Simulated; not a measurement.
**What DFT gives for LiVO2**

```
Li V O
1.0
     1.43979    2.49378    0.00000
    -1.43979    2.49378    0.00000
     0.00000   -1.66252    4.79131
Li V O
1 1 2
Direct
  0.00000 0.00000 0.00000
  0.50000 0.50000 0.50000
  0.23970 0.23970 0.71910
  0.76030 0.76030 0.28090
```

Method: PBE, spin-orbit coupling; PAW, plane waves to 420 eV, 7×7×7 Γ-centred mesh, fermi-dirac occupations (width 0.1 eV), atoms fixed.

Magnetic state (reached from a saved solution, and it need not be the lowest): V2 along (0.00, -0.33, 0.95).

(1) Is the cell too large or too small?

(2) Is there a gap?

(3) Which atom feels the largest force, and which way?

(4) Is it stable against the elements?

Origin: a known structure type with other elements, at an estimated volume, so it need not be a known compound. Caveats: semilocal functionals often miss the gap of such magnets; the k mesh is coarse if the cell is a metal; atoms or cell far from equilibrium; the SCF threshold is loose for a stress.

Answers

(1) The pressure is 16.4 GPa (compression positive), so with the atoms held at these fractions the cell would first expand; the forces are large, so a full relaxation may end otherwise. The principal stresses 16.0, 16.0, 17.3 GPa differ, so its shape would change too.

(2) It is a metal, with about 2.8 states/eV a cell as the mean within 0.25 eV of the Fermi level, mostly V d (85 %) and O p (14 %).

(3) The largest is on O3 (and as large on other atoms): 1.82 eV/Å, components (0.00, 0.00, 1.82). It makes 122° with the line to a nearest neighbour, V2 at 1.97 Å.

(4) -2.16 eV an atom against the elements' usual phases (free molecules for gases, crystals otherwise, with no correction for O₂ or N₂), so it is bound against them; other compounds may still compete. Relaxing would lower it.

Time and hardware: the run behind this (4 atoms in its input) took 51 s of wall time on 2 threads (processor not recorded). The program was a development build.
